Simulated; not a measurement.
## ScCl: input and output

Input file of the program:

```yaml
crystal:
  lattice:
    - [0.0, 2.899494, 2.899494]
    - [2.899494, 0.0, 2.899494]
    - [2.899494, 2.899494, 0.0]
  atoms:
    - { symbol: Sc, position: [0.0, 0.0, 0.0] }
    - { symbol: Cl, position: [0.5, 0.5, 0.5] }
  symmetry: { tolerance: 0.0003 }
kpoints:
  mp_grid: { grid: [10, 10, 10], shift: [0, 0, 0] }
  band_path:
    path:
      - [0.0, 0.0, 0.0]
      - [0.5, 0.0, 0.5]
      - [0.625, 0.25, 0.625]
      - [0.375, 0.375, 0.75]
      - [0.0, 0.0, 0.0]
      - [0.5, 0.5, 0.5]
      - [0.5, 0.25, 0.75]
      - [0.5, 0.0, 0.5]
    npoints: 8
magnetization:
  spin_polarized: false
scf:
  occupations: { method: fermi_dirac }
  lower_state_search: "off"
  max_iter: 200
hamiltonian:
  pseudopotentials: { kind: paw }
  xc: pbe
basis:
  ecutwfc: 420
  fft_grid_basis: typed
output:
  forces: true
  stress: true
  eigenvalues: true
  bader: true
  populations: true
  elf: true
  write_potential: true
  volumetric_format: npy
  dos:
    e_range: [-12, 8]
    de: 0.05
    projected: { site_lists: { Cl: [Cl], Sc: [Sc] } }
checkpoint:
  read: saved_state
```

The saved state is an earlier solution for the same cell, perhaps on another mesh. 

Excerpt of what it printed:

```
SCF iter   1: F=—  Δρ=1.16e-3  dr2=9.92e-4
SCF iter   2: F=—  Δρ=4.78e-4  dr2=1.48e-4
SCF iter   3: F=—  Δρ=1.96e-4  dr2=2.65e-5
SCF iter   4: F=—  Δρ=4.63e-5  dr2=1.05e-6
SCF iter   5: F=-3216.7202 eV  Δρ=1.39e-5  dr2=9.58e-8
Free energy (F): -3216.7202 eV
Harris-Foulkes:  -3216.7202 eV  (|F-HF|=6.87e-9)
Internal energy: -3216.6334 eV  (E = F + TS)
E sigma→0 (E₀):  -3216.6768 eV
Entropy (-TS):   -0.0868 eV (-43.397 meV/atom)
Fermi energy:    8.9039 eV
--- Stress (GPa, compression-positive) ---
       -7.8650       0.0000       0.0000
        0.0000      -7.8650       0.0000
        0.0000       0.0000      -7.8650
  P = ⅓ Tr σ = -7.8650 GPa (-78.650 kbar)
```

Origin: a known structure type with other elements, at an estimated volume, so it need not be a known compound. Caveats: many states at the Fermi level without spin polarisation, so a magnetic state may lie lower.

Timing: the run behind this (2 atoms in its input) took 29 s on one thread (processor not recorded). The program was a development build.
